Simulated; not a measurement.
Relaxing an invented Ti₃C structure

These are results of DFT PBE, scalar-relativistic, plane waves, PAW, not measurements. Cutoff 420 eV, Gaussian smearing, Γ-centred meshes. Cell and atoms relax first on a coarse mesh, the cell is then made exact in the group found at 0.06 to 0.08 Å, and last on a converged mesh; the steps can't lower the symmetry of their start. No spin polarisation.

The guess for Ti₃C was made by a generator: random cell by space group and Wyckoff sites (P-31m, No. 162). Lengths were set from tabulated atomic sizes, so they are only a guess.

```
Ti C
1.0
     4.85973    0.00000    0.00000
    -2.42986    4.20865    0.00000
     0.00000    0.00000    5.63689
Ti C
6 2
Direct
  0.71746 0.00000 0.28189
  0.00000 0.71746 0.28189
  0.28254 0.28254 0.28189
  0.00000 0.28254 0.71811
  0.28254 0.00000 0.71811
  0.71746 0.71746 0.71811
  0.33333 0.66667 0.50000
  0.66667 0.33333 0.50000
```

The zero of energy is the elements' standard structures at the same level; no fitted shifts are applied.

Question: Describe the relaxed structure.

Answer: The symmetry stays P-31m (No. 162). The volume per atom grows by 1.4 %, from 14.4 to 14.6 Å³. The shortest distance goes from 2.14 Å (Ti–C) to 2.10 Å (Ti–C). The ratio c/a of the conventional cell changes by a factor of 0.79. Conventional cell: a = 5.271 Å, c = 4.860 Å. Ti has 2 C at 2.10 Å and 12 Ti at 2.90–3.12 Å; C has 6 Ti at 2.10 Å.

```xyz
8
Lattice="5.2709 0.0000 0.0000 -2.6355 4.5648 0.0000 0.0000 0.0000 4.8605" Properties=species:S:1:pos:R:3 pbc="T T T"
Ti    3.4670    0.0000    1.2394
Ti   -1.7335    3.0025    1.2394
Ti    0.9020    1.5623    1.2394
Ti   -0.9020    1.5623    3.6211
Ti    1.8040    0.0000    3.6211
Ti    1.7335    3.0025    3.6211
C     0.0000    3.0432    2.4302
C     2.6355    1.5216    2.4302
```

Question: Give its energy and gap.

Answer:

| Quantity | Value |
| --- | --- |
| Formation energy | −0.40 eV/atom |
| Gap on the 6×6×6 mesh of the 8-atom cell | 0 eV (a metal) |

The last run used Gaussian smearing of 0.10 eV. The reference form of C is held partly by dispersion forces, which this level lacks. Symmetry constrained the relaxation, so the result can be a saddle point. Another cell of the same search, in P-3m1, lies 38 meV/atom lower, so this cell isn't the stable form at this level.

Wall-clock times, where recorded: PBE cell relaxation (3 runs, 4 to 8 atoms), 26 to 58 s each; PBE single point (8 atoms), 39 s. They ran on one thread of Intel Xeon at 2.7 GHz. Launch command: `dft run input.yaml --threads 1 --pin off --max-ram 2560MiB --backend cpu --events-out ev --progress --plain --runs-dir out`. The times give a sense of scale, and aren't a controlled comparison. The hosts were shared, and the program was a development build.
